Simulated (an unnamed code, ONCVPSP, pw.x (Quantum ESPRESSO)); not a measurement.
gallium: does the ONCV potential hold in the solid?

ONCVPSP 4.0.1 input, shortened (lines: element, Z, core and valence counts, functional; n l f; lmax; l rc ep ncon nbas qcut; lloc lpopt rc5 dvloc0; l nproj debl; icmod fcfact rcfact), PBE, scalar-relativistic:

```
  Ga 31.00    6    2        4      upf
    1    0    2.00
    2    0    2.00
    2    1    6.00
    3    0    2.00
    3    1    6.00
    3    2   10.00
    4    0    2.00
    4    1    1.00
    2
    0    1.70    0.00    5    8    3.60
    1    2.05    0.00    3    7    3.70
    2    2.20    0.06    3    6    5.00
    4    5    1.35    1.00
    0    2    1.20
    1    2    1.20
    2    2    2.40
    3    2.00    1.10
```

Atomic tests: cutoffs needed: 7.6 Ha and 29 Ha (the cutoffs (Ha) at which the residual kinetic energy of the hardest occupied pseudo-wave falls to 1 and 0.1 mHa per electron) The cutoffs count occupied waves only; projector 2 of the d channel, the hardest unoccupied one, needs 58 Ha at the loose tolerance.; ghost test: no bound ghost flagged; GHOST(+) flagged for s at 70.2 eV; largest excitation error: +30 meV (all-electron minus pseudo) for 4s1 4p0, out of 4 test configurations.

Crystal test: diamond Ga in pw.x 7.5, no spin, 8³ k-points, Fermi–Dirac smearing 0.01 Ry, cutoffs 70/280 Ry. The reference is all-electron LAPW (unnamed code) with the same functional, mesh and smearing; V0 and B0 come from Birch–Murnaghan fits to the pressures at five volumes. Errors are pseudo minus all-electron; Δ is the rms difference of the E(V) curves that follow from these fits, minima aligned, over ±6 % about the mean V0. Mesh and smearing are coarse, so the numbers serve the comparison and aren't converged zero-temperature values; the lattice is a test structure that the element need not adopt.

All-electron: a0 = 5.883 Å (V0 = 25.45 Å³/atom), B0 = 36.2 GPa.

Task: How far does the potential miss the all-electron equation of state?

Result: mean pressure error (GPa): -0.23; a0 (Å): 5.871; a0 error (%): -0.21; B0 error (%): -0.5; Δ (meV/atom): 1.3.

```tsv
V (Å³/atom)	P all-electron (GPa)	P pseudo (GPa)
24.145	2.17	1.86
24.781	1.03	0.77
25.416	0.05	-0.17
26.051	-0.80	-1.00
26.687	-1.53	-1.71
```

Task: At the middle volume, how do free energy and pressure move when the wave cutoff is lowered (ecutrho kept at four times it)?

Result:

| cutoff (Ry) | shift of F (meV/atom) | shift of P (GPa) |
| --- | --- | --- |
| 32 | +9.6 | -0.08 |
| 42 | +6.5 | +0.02 |
| 56 | +2.4 | -0.04 |

The run at the middle volume (29 k-points, 6 iterations) took about 57 s on one core of a shared host (Intel(R) Xeon(R) Processor @ 2.60GHz, 24 threads, 31 GiB, load 22).
